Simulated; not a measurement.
Level of theory: DFT PBE, scalar-relativistic, plane waves, PAW. All cells share a 420 eV cutoff and Γ-centred k meshes spaced about 0.3 Å⁻¹ or finer (0.25 for metals, 2π included). No spin polarisation.

These relaxed cells of NaSi2P3 both derive from the rock-salt structure, more or less distorted, and differ in how Na and Si are arranged on its sites.

Cell 1.

```
CELL_PARAMETERS angstrom
3.48390 0.00000 0.00000
-1.74195 3.01714 0.00000
0.00000 0.00000 9.99379
ATOMIC_POSITIONS crystal
Na 0.00000 0.00000 0.00000
Si 0.33333 0.66667 0.65925
Si 0.66667 0.33333 0.34075
P 0.33333 0.66667 0.22267
P 0.66667 0.33333 0.77733
P 0.00000 0.00000 0.50000
```

Cell 2.

```
CELL_PARAMETERS angstrom
-1.68923 2.65551 5.75067
1.68923 -2.65551 5.75067
1.68923 2.65551 -5.75067
ATOMIC_POSITIONS crystal
Na 0.00000 0.00000 0.00000
Si 0.65660 0.65660 0.00000
Si 0.34340 0.34340 0.00000
P 0.50000 0.00000 0.50000
P 0.20597 0.70597 0.50000
P 0.79403 0.29403 0.50000
```

**Question.** Which of the two orders is favoured, and by what margin per atom?

**Answer.** Cell 1 (P-3m1) is lower; cell 2 (Immm) lies 143 meV/atom higher. Cell 1, 17.5 Å³/atom, no gap on its mesh: around Na lie 6 P at 3.00 Å; Si has 3 P at 2.33 Å and 3 P at 2.56 Å; P on a site of symmetry 3m is surrounded by 3 Si at 2.33 Å and 3 Na at 3.00 Å; around P on a site of symmetry -3m lie 6 Si at 2.56 Å. Cell 2, 17.2 Å³/atom, no gap on its mesh: Na has 2 P at 2.66 Å and 4 P at 2.91 Å; Si is surrounded by 2 P at 2.31 Å, 2 P at 2.47 Å and 2 P at 2.72 Å; P on a site of symmetry mmm is surrounded by 4 Si at 2.47 Å and 2 Na at 2.66 Å; P on a site of symmetry mm2 has 2 Si at 2.31 Å, 2 Si at 2.72 Å and 2 Na at 2.91 Å. Another cell of the search lies lower still, by 24 meV/atom.

With atoms moved at random, cell 1 went lower on a coarse mesh, which no converged run confirmed. Other cells relaxed within their symmetry can be saddle points. Other orderings may lie lower.

Cost: 3 of the runs behind this (PBE cell relaxation; inputs of 6 atoms) took 38 s to 2.4 min of wall time each, on one thread of Intel Xeon 6975P-C (Granite Rapids). Launch command: `dft run input.yaml --threads 1 --pin off --max-ram 2560MiB --backend cpu --events-out ev --progress --plain --runs-dir out`. The hosts were shared, and the program was a development build.
